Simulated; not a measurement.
# Equation of state of titanium, bcc

Theory: DFT, PBEsol, plane waves (420 eV) with PAW, scalar-relativistic. The PAW files were generated under PBE, with cores re-solved for the functional.

The cell is scaled uniformly from the relaxed one, with fractional coordinates and shape fixed. Energies are extrapolated to zero smearing, pressures are those at the given smearing. Magnetic state: spin not included.

```json
{"V (Å³/atom)": "14.608", "E − E₀ (meV/atom)": "93.6", "P (GPa)": "17.56"}
{"V (Å³/atom)": "15.272", "E − E₀ (meV/atom)": "37.5", "P (GPa)": "10.66"}
{"V (Å³/atom)": "15.937", "E − E₀ (meV/atom)": "7.8", "P (GPa)": "4.86"}
{"V (Å³/atom)": "16.601", "E − E₀ (meV/atom)": "0.1", "P (GPa)": "-0.03"}
{"V (Å³/atom)": "17.265", "E − E₀ (meV/atom)": "11.0", "P (GPa)": "-4.13"}
{"V (Å³/atom)": "17.929", "E − E₀ (meV/atom)": "37.4", "P (GPa)": "-7.57"}
{"V (Å³/atom)": "18.593", "E − E₀ (meV/atom)": "76.9", "P (GPa)": "-10.45"}
```

(1) Fit a third-order Birch-Murnaghan equation.

## Answers

(1) V₀ = 16.52 Å³/atom, B₀ = 113 GPa, B₀′ = 3.4.

Cost: 7 timed runs behind this (PBEsol equation of state) took 0.79 to 1.1 s of wall time each (median 0.83 s), on 2 threads of Arm Neoverse V1. The hosts were shared with other jobs. The program was a development build.
